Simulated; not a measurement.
## YbPb, a known structure type with other elements, at an estimated volume

```
CELL_PARAMETERS angstrom
3.50874 0.00000 0.00000
0.00000 3.50874 0.00000
0.00000 0.00000 4.35482
ATOMIC_POSITIONS crystal
Yb 0.00000 0.00000 0.00000
Pb 0.50000 0.50000 0.50000
```

Level: PBE, no spin polarisation; 420 eV; 7×7×6 Γ-centred mesh; cold occupations (width 0.016 eV); the program, fixed geometry.

Task: What is the formation energy?

Result: -0.44 eV an atom against the elements' usual phases (free molecules for gases, crystals otherwise, with no correction for O₂ or N₂), so it is bound against them; other compounds may still compete. Relaxing would lower it.

Task: Describe some of the short contacts.

Result: Yb–Pb at 3.30 Å: least valence density 0.14 e/Å³ and ELF 0.14 there. Yb–Yb at 3.51 Å: least valence density 0.08 e/Å³ and ELF 0.08 there. Pb–Pb at 3.51 Å: least valence density 0.14 e/Å³ and ELF 0.28 there. Both are smooth PAW fields, read partly inside the augmentation spheres.

Task: Is the cell too large or too small?

Result: The pressure is 4.6 GPa (compression positive), so with the atoms held at these fractions the cell would first expand. The principal stresses 4.2, 4.2, 5.5 GPa differ, so its shape would change too.

Task: Which element gives electrons and which takes them?

Result: Bader charges in e: Yb +1.12, Pb -1.12. In the mean Yb gives up most and Pb takes most.

Task: What happens at the Fermi level?

Result: It is a metal, with about 1.8 states/eV a cell as the mean within 0.25 eV of the Fermi level, mostly Yb f (48 %), Yb d (24 %) and Pb p (21 %).

Origin: a known structure type with other elements, at an estimated volume, so it need not be a known compound. Caveats: no spin polarisation, so a magnetic state may lie lower; f levels without a U or exact exchange are poorly placed.

Cost: the run behind this (2 atoms in its input) needed 12 s of wall time on one thread (processor not recorded). The program was a development build.
